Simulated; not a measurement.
Level of theory: DFT PBE, scalar-relativistic, plane waves, PAW. Settings: cutoff 420 eV, Γ-centred meshes spaced at most about 0.3 Å⁻¹, and about 0.25 Å⁻¹ or finer for metals (2π included), Gaussian smearing. No spin polarisation.

Temperature and zero-point effects are left out.

Question: Order these relaxed structures of Ge5As by energy, lowest first, with the energy over the lowest of them.
A.

```xyz
6
Lattice="0.0000 4.6751 4.6751 4.6751 0.0000 4.6751 4.6751 4.6751 0.0000" Properties=species:S:1:pos:R:3 pbc="T T T"
Ge    4.6751    4.6751    4.6751
Ge    8.4300    5.5952    5.5952
Ge    5.5952    8.4300    5.5952
Ge    5.5952    5.5952    8.4300
Ge    8.4300    8.4300    8.4300
As    7.0126    7.0126    7.0126
```

B.

```xyz
6
Lattice="8.9901 0.0000 0.0000 -4.4950 7.7856 0.0000 0.0000 0.0000 2.5279" Properties=species:S:1:pos:R:3 pbc="T T T"
Ge    0.0000    5.1904    1.2640
Ge    4.4950    2.5952    1.2640
Ge    4.4950    0.0000    1.2640
Ge   -2.2475    3.8928    1.2640
Ge    2.2475    3.8928    1.2640
As    0.0000    0.0000    1.2640
```

C.

```xyz
6
Lattice="5.2979 0.0000 0.0000 -2.6489 4.5881 0.0000 0.0000 0.0000 5.1868" Properties=species:S:1:pos:R:3 pbc="T T T"
Ge    2.6489    1.5294    0.0000
Ge    0.0000    3.0587    0.0000
Ge   -1.3245    2.2941    2.5934
Ge    2.6489    0.0000    2.5934
Ge    1.3245    2.2941    2.5934
As    0.0000    0.0000    0.0000
```

Answer: C (0 meV/atom), B (183 meV/atom), A (449 meV/atom). Forms: C P6/mmm; B P6/mmm; A F-43m. Counting Ge atoms around As (those within 1.25 times the shortest such distance or 1.15 times the sum of covalent radii; a plus sign parts nearer from farther groups; the shortest distance is added where it exceeds 1.18 times the sum of covalent radii): C has As 6+12 from 3.1 Å; B has As 6+18 from 4.5 Å; A has As 4. B holds Ge–Ge bonds in all directions (shortest 2.53 Å) and As–As chains (shortest 2.53 Å); A holds Ge–Ge units of three or more atoms (shortest 2.60 Å) (bonds between like non-metal atoms; other contacts aren't counted). All come from invented guesses. The lowest form computed isn't among them: it has space group R-3m (No. 166), 21.0 Å³/atom and lies 57 meV/atom below the best shown. Even the lowest of the cells shown lies +0.48 eV/atom against the elements.

Cells relaxed within their symmetry can be saddle points. Some candidate types were left out of the draw beforehand, so a known form may be missing.
